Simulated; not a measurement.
HgF2 built on the fluorite prototype, relaxed with r2SCAN. It is cubic, Fm-3m (No. 225); conventional cell a = 5.547 Å, 14.22 Å³ an atom. Hg has 8 F at 2.40 Å; F has 4 Hg at 2.40 Å.

The axes x, y and z are those of this cell:
```
Hg F
1.0
     0.00000    2.77334    2.77334
     2.77334    0.00000    2.77334
     2.77334    2.77334    0.00000
Hg F
1 2
Direct
  0.00000 0.00000 0.00000
  0.25000 0.25000 0.25000
  0.75000 0.75000 0.75000
```

Unstrained: With HSE06 the gap is 2.898 eV and direct, at Γ. Meshes: HSE06 6×6×6. Strains are changes of length per length, and xy shears are angles. After each strain the atoms were relaxed again with r2SCAN within the symmetry that the strain leaves, so tilts or polar shifts that break it weren't tested; points keep the names that they have in the unstrained zone. Calculated for a static, non-magnetic cell.

**Question.** Estimate what uniaxial +3.0 % along x, other directions held does to the gap.

**Answer.** HSE06: the gap goes from 2.898 to 2.834 eV (-0.064 eV); with HSE06 the top three valence levels at Γ, degenerate before, become 1+2 from the top over 79 meV.

**Question.** Apply epitaxial +4.0 % in the plane normal to [111], free normal strain -5.78 %. How far does the gap move, against the unstrained cell?

**Answer.** HSE06: the gap goes from 2.898 to 2.810 eV (-0.088 eV); least and direct gap lie within 0.04 eV, so its kind isn't settled; with HSE06 the top three valence levels at Γ, degenerate before, become 1+2 from the top over 428 meV.

**Question.** Estimate what epitaxial +5.0 % in the xy plane, free normal strain -4.25 % does to the gap.

**Answer.** HSE06: the gap goes from 2.898 to 2.746 eV (-0.152 eV); least and direct gap lie within 0.04 eV, so its kind isn't settled.

**Question.** Estimate what epitaxial +1.5 % in the xy plane, free normal strain -1.42 % does to the gap.

**Answer.** HSE06: the gap goes from 2.898 to 2.863 eV (-0.035 eV); with HSE06 the top three valence levels at Γ, degenerate before, become 2+1 from the top over 84 meV.

**Question.** Estimate what xy shear, engineering strain (angle) +4.0 % does to the gap.

**Answer.** HSE06: the gap goes from 2.898 to 2.811 eV (-0.087 eV); with HSE06 the top three valence levels at Γ, degenerate before, become 1+1+1 from the top over 200 meV.

Spin-orbit coupling is left out; in compounds of Pb, Bi, Tl or Hg it can lower a gap by up to about 1 eV, split its edges or invert the bands.

The meshes of the hybrids are coarse, so their gaps aren't converged to the digits shown.

The splittings at Γ are without spin-orbit coupling, which regroups them where it is of like size or larger.

Time and hardware: 6 timed runs behind this (HSE06 single point; inputs of 3 atoms) took 1.7 to 2.6 min of wall time each (median 2 min), on 2 threads (processor not recorded). Launch command: `dft run input.yaml --threads 2 --pin off --max-ram 2211MiB --backend cpu --events-out ev --progress --plain --runs-dir out`. The program was a development build.
